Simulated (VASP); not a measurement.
# HgS in VASP: a HSE06 single point

What does VASP give for HgS in the zincblende structure, the cell held fixed? Runs: HSE06. The results are then set beside those of the unnamed code for the same cell.

Code: VASP 6.6.1. PAW datasets, plane waves. Spin-unpolarised throughout; all numbers are computed.

### Step 1. The cell

The cell comes from an earlier relaxation with r2SCAN in another program.

Space group F-43m (No. 216), cubic; a = 5.930 Å in the conventional setting, 26.07 Å³ an atom. Near Hg stand 4 S at 2.57 Å; near S stand 4 Hg at 2.57 Å.

Coordinates:

```xyz
2
Lattice="0.0000 2.9652 2.9652 2.9652 0.0000 2.9652 2.9652 2.9652 0.0000" Properties=species:S:1:pos:R:3 pbc="T T T"
Hg    0.0000    0.0000    0.0000
S     1.4826    1.4826    1.4826
```

### Step 2. HSE06 at this geometry

PBE orbitals are made first, and the hybrid starts from them.

Contents of INCAR (PBE start):

```
ENCUT = 520.000000
SIGMA = 0.020000
EDIFF = 1.00e-05
GGA = PE
PREC = Accurate
ISMEAR = -1
NBANDS = 16
NELM = 120
LASPH = .TRUE.
LCHARG = .FALSE.
LWAVE = .TRUE.
LREAL = .FALSE.
```

Contents of INCAR:

```
AEXX = 0.250000
ENCUT = 520.000000
HFSCREEN = 0.207900
SIGMA = 0.020000
EDIFF = 1.00e-07
ALGO = Normal
GGA = PE
PREC = Accurate
PRECFOCK = Fast
IBRION = -1
ISIF = 2
ISMEAR = -1
ISTART = 1
NBANDS = 16
NELM = 120
NSW = 0
LASPH = .TRUE.
LCHARG = .FALSE.
LHFCALC = .TRUE.
LWAVE = .FALSE.
LREAL = .FALSE.
```

Contents of KPOINTS:

```
KPOINTS created by Atomic Simulation Environment
0
Gamma
6 6 6
0 0 0
```

Contents of KPOINTS_OPT:

```
special points
6
Reciprocal
0.0000000000 0.0000000000 0.0000000000 1
-0.5000000000 -0.5000000000 0.0000000000 1
-0.3750000000 -0.3750000000 0.2500000000 1
-0.3750000000 0.0000000000 0.3750000000 1
0.0000000000 0.0000000000 0.5000000000 1
-0.5000000000 -0.2500000000 0.2500000000 1
```

Contents of POSCAR:

```
Hg S
 1.0000000000000000
    -0.0000000000000000    2.9651863045008824    2.9651863045008824
     2.9651863045008824    0.0000000000000000    2.9651863045008824
     2.9651863045008824    2.9651863045008824    0.0000000000000000
 Hg  S
   1   1
Cartesian
  0.0000000000000000 -0.0000000000000000  0.0000000000000000
  1.4825931522504410  1.4825931522504410  1.4825931522504410
```

The run uses the recommended PBE PAW datasets (18 valence electrons a neutral cell).

On the command line:

```console
$ mpirun -np 1 vasp_std
```

The files below are those of the last stage.

Standard output, without the iteration lines:

```text
POSCAR found type information on POSCAR HgS
 POSCAR found :  2 types and       2 ions
 LDA part: xc-table for (Slater+PW92), standard interpolation
 found WAVECAR, reading the header
 POSCAR, INCAR and KPOINTS ok, starting setup
 FFT: planning ... GRIDC
 FFT: planning ... GRID_SOFT
 FFT: planning ... GRID
 reading WAVECAR
 the WAVECAR file was read successfully
 initial charge from wavefunction
 entering main loop
 Start KPOINTS_OPT (optional k-point list driver)
k-point batch [1-6\6]
```

OSZICAR:

```text
N       E                     dE             d eps       ncg     rms          rms(c)
DAV:   1    -0.588611259932E+01   -0.58861E+01   -0.35339E-01   552   0.697E+00    0.243E+00
DAV:   2    -0.588954880791E+01   -0.34362E-02   -0.42606E-02   632   0.227E+00    0.128E+00
DAV:   3    -0.588805661824E+01    0.14922E-02   -0.44561E-03   656   0.735E-01    0.761E-01
DAV:   4    -0.588777814048E+01    0.27848E-03   -0.55524E-04   648   0.203E-01    0.453E-01
DAV:   5    -0.588772323104E+01    0.54909E-04   -0.86365E-05   640   0.708E-02    0.273E-01
DAV:   6    -0.588770838599E+01    0.14845E-04   -0.14335E-05   632   0.311E-02    0.163E-01
DAV:   7    -0.588770229279E+01    0.60932E-05   -0.32719E-06   584   0.152E-02    0.971E-02
DAV:   8    -0.588770076168E+01    0.15311E-05   -0.14790E-06   600   0.896E-03    0.586E-02
DAV:   9    -0.588770044024E+01    0.32144E-06   -0.55333E-07   600   0.545E-03    0.358E-02
DAV:  10    -0.588770049840E+01   -0.58160E-07   -0.21850E-07   616   0.355E-03
   1 F= -.58877005E+01 E0= -.58877001E+01  d E =-.705946E-06
       N       E                     dE             ncg
DAV:   1     0.865791599560E+03   -0.28208E+04      192
DAV:   2     0.851217893547E+02   -0.78067E+03      232
DAV:   3     0.460217423142E+02   -0.39100E+02      224
DAV:   4     0.455387435974E+02   -0.48300E+00      272
DAV:   5     0.455350614424E+02   -0.36822E-02      264
DAV:   6     0.455350110707E+02   -0.50372E-04      240
DAV:   7     0.455350099494E+02   -0.11214E-05      240
DAV:   8     0.455350099213E+02   -0.28099E-07      208
```

The lines after F= are the extra pass for the points of KPOINTS_OPT, at fixed density; their E is not a total energy.

Parts of OUTCAR:

```text
k-points           NKPTS =     16   k-points in BZ     NKDIM =    216   number of bands    NBANDS=     16

   NELECT =      18.0000    total number of electrons

   dimension x,y,z NGX =    32 NGY =   32 NGZ =   32
   dimension x,y,z NGXF=    64 NGYF=   64 NGZF=   64

  energy-cutoff  :      520.00
  volume of cell :       52.14
      direct lattice vectors                 reciprocal lattice vectors
     0.000000000  2.965186305  2.965186305    -0.168623469  0.168623469  0.168623469
     2.965186305  0.000000000  2.965186305     0.168623469 -0.168623469  0.168623469
     2.965186305  2.965186305  0.000000000     0.168623469  0.168623469 -0.168623469

 k-points in reciprocal lattice and weights: KPOINTS created by Atomic Simulation Env
   0.00000000  0.00000000  0.00000000       0.005
   0.16666667  0.00000000  0.00000000       0.037
   0.33333333  0.00000000  0.00000000       0.037
   0.50000000  0.00000000  0.00000000       0.019
   0.16666667  0.16666667  0.00000000       0.028
   0.33333333  0.16666667  0.00000000       0.111
   0.50000000  0.16666667  0.00000000       0.111
  -0.33333333  0.16666667  0.00000000       0.111
[... 8 more k-points ...]

 E-fermi :   1.3448

 k-point     1 :       0.0000    0.0000    0.0000
  band No.  band energies     occupation
      1     -13.0832      2.00000
      2      -6.6670      2.00000
      3      -6.6670      2.00000
      4      -6.6670      2.00000
      5      -5.8260      2.00000
      6      -5.8260      2.00000
      7       1.1513      1.99987
      8       1.1513      1.99987
      9       1.1513      1.99987
     10       1.5164      0.00038
     11       8.2702      0.00000
     12       8.2702      0.00000
     13       8.2702      0.00000
     14      12.1546      0.00000
     15      13.9476      0.00000
     16      13.9476      0.00000

 k-point     2 :       0.1667    0.0000    0.0000
  band No.  band energies     occupation
      1     -12.9526      2.00000
      2      -6.6075      2.00000
      3      -6.6075      2.00000
      4      -6.5812      2.00000
      5      -5.8280      2.00000
      6      -5.8280      2.00000
      7      -0.7729      2.00000
      8       0.8909      2.00000
      9       0.8909      2.00000
     10       2.9671      0.00000
     11       7.7297      0.00000
     12       8.6201      0.00000
     13       8.6201      0.00000
     14      13.0529      0.00000
     15      13.0529      0.00000
     16      13.2337      0.00000

 k-point     3 :       0.3333    0.0000    0.0000
  band No.  band energies     occupation
      1     -12.6827      2.00000
      2      -6.5067      2.00000
      3      -6.5067      2.00000
      4      -6.1550      2.00000
      5      -5.8004      2.00000
      6      -5.8004      2.00000
      7      -2.9760      2.00000
      8       0.4020      2.00000
      9       0.4020      2.00000
     10       3.6299      0.00000
     11       8.2849      0.00000
     12       8.9900      0.00000
     13       8.9900      0.00000
     14      12.5279      0.00000
     15      13.3281      0.00000
     16      13.3281      0.00000

 k-point     4 :       0.5000    0.0000    0.0000
  band No.  band energies     occupation
      1     -12.5439      2.00000
      2      -6.4698      2.00000
      3      -6.4698      2.00000
      4      -5.7652      2.00000
      5      -5.7652      2.00000
      6      -5.4210      2.00000
      7      -4.4355      2.00000
      8       0.1665      2.00000
      9       0.1665      2.00000
     10       3.6819      0.00000
     11       8.9976      0.00000
     12       8.9976      0.00000
     13       9.1517      0.00000
     14      12.4134      0.00000
     15      14.5693      0.00000
     16      14.5693      0.00000

 k-point     5 :       0.1667    0.1667    0.0000
  band No.  band energies     occupation
      1     -12.9091      2.00000
      2      -6.6350      2.00000
      3      -6.5460      2.00000
      4      -6.5460      2.00000
      5      -5.8700      2.00000
      6      -5.7917      2.00000
      7      -0.7685      2.00000
      8       0.4959      2.00000
      9       0.4959      2.00000
     10       3.5396      0.00000
     11       6.9732      0.00000
     12       9.0774      0.00000
     13       9.0774      0.00000
     14      11.5261      0.00000
     15      13.9792      0.00000
     16      14.4765      0.00000

 k-point     6 :       0.3333    0.1667    0.0000
  band No.  band energies     occupation
      1     -12.6848      2.00000
      2      -6.5236      2.00000
      3      -6.4250      2.00000
      4      -6.3168      2.00000
      5      -5.8467      2.00000
      6      -5.7602      2.00000
      7      -2.3691      2.00000
      8      -0.0826      2.00000
      9      -0.0322      2.00000
     10       4.4394      0.00000
     11       6.9399      0.00000
     12       9.1147      0.00000
     13       9.6840      0.00000
     14      11.7509      0.00000
     15      14.0160      0.00000
     16      14.7011      0.00000

 k-point     7 :       0.5000    0.1667    0.0000
  band No.  band energies     occupation
      1     -12.5010      2.00000
      2      -6.4454      2.00000
      3      -6.3756      2.00000
      4      -5.9145      2.00000
      5      -5.7560      2.00000
      6      -5.4664      2.00000
      7      -4.0392      2.00000
      8      -0.6821      2.00000
      9      -0.1900      2.00000
     10       4.6563      0.00000
     11       7.8261      0.00000
     12       9.2714      0.00000
     13       9.6276      0.00000
     14      12.8018      0.00000
     15      14.5626      0.00000
     16      14.6307      0.00000

 k-point     8 :      -0.3333    0.1667    0.0000
  band No.  band energies     occupation
      1     -12.5471      2.00000
      2      -6.4390      2.00000
      3      -6.4209      2.00000
      4      -5.9261      2.00000
      5      -5.8253      2.00000
      6      -5.6592      2.00000
      7      -3.5613      2.00000
      8      -0.8364      2.00000
      9       0.1710      2.00000
     10       4.6180      0.00000
     11       8.1947      0.00000
     12       8.6925      0.00000
     13       9.3807      0.00000
     14      12.9736      0.00000
     15      13.8761      0.00000
     16      14.8007      0.00000

[... the tables of k-points 9 to 16 left out ...]

  Total        0.0019842      0.0019842      0.0019842      0.0000000      0.0000000      0.0000000
  in kB        0.0609693      0.0609693      0.0609693      0.0000000      0.0000000      0.0000000
  external PRESSURE =       0.0609693 kB  Pullay stress =       0.0000000 kB

 POSITION                                       TOTAL-FORCE (eV/Angst)
 -----------------------------------------------------------------------------------
      0.00000      0.00000      0.00000         0.000000      0.000000      0.000000
      1.48259      1.48259      1.48259        -0.000000     -0.000000     -0.000000
 -----------------------------------------------------------------------------------
    total drift:                                0.000009      0.000006      0.000004

  FREE ENERGIE OF THE ION-ELECTRON SYSTEM (eV)
  ---------------------------------------------------
  free  energy   TOTEN  =        -5.8877004984 eV

  energy  without entropy=       -5.8876997925  energy(sigma->0) =       -5.88770015
```

Hardware: 1 MPI rank of Intel Xeon 6975P-C, shared host.

The levels at the points of KPOINTS_OPT are read from vasprun.xml.

Levels at the named points, in eV from the top of band v (v: the last filled band by count, c: the next):

```
point    v−1      v     c   c+1
    Γ   0.00   0.00  0.36  7.12
    X  -2.35  -2.35  4.19  4.32
    U  -2.92  -1.91  4.31  5.72
    K  -2.92  -1.91  4.31  5.72
    L  -0.98  -0.98  2.53  7.85
    W  -2.79  -2.42  4.89  6.28
```

HSE06 gives a direct gap of 0.36 eV at Γ. Pressure: 0.01 GPa; the forces vanish within 0.01 eV/Å.

### Step 3. What came out

```
level  gap (eV)  pressure (GPa)  unnamed: gap (eV)  unnamed: pressure (GPa)
HSE06      0.36            0.01              0.36                       –
```

What this shows: Spin-orbit coupling is left out, though the cell holds Hg (Z = 80); in an element this heavy it can shift bands and gaps by tenths of an eV. The two programs agree on the gap within 0.01 eV. The two codes have different PAW datasets and cutoffs. VASP's cell holds 18 valence electrons and the unnamed code's 26.

Cost: the HSE06 single point behind this (2 atoms in its input) took 19 min (wall time) on one MPI rank of Intel Xeon 6975P-C. The machine was shared with other jobs.
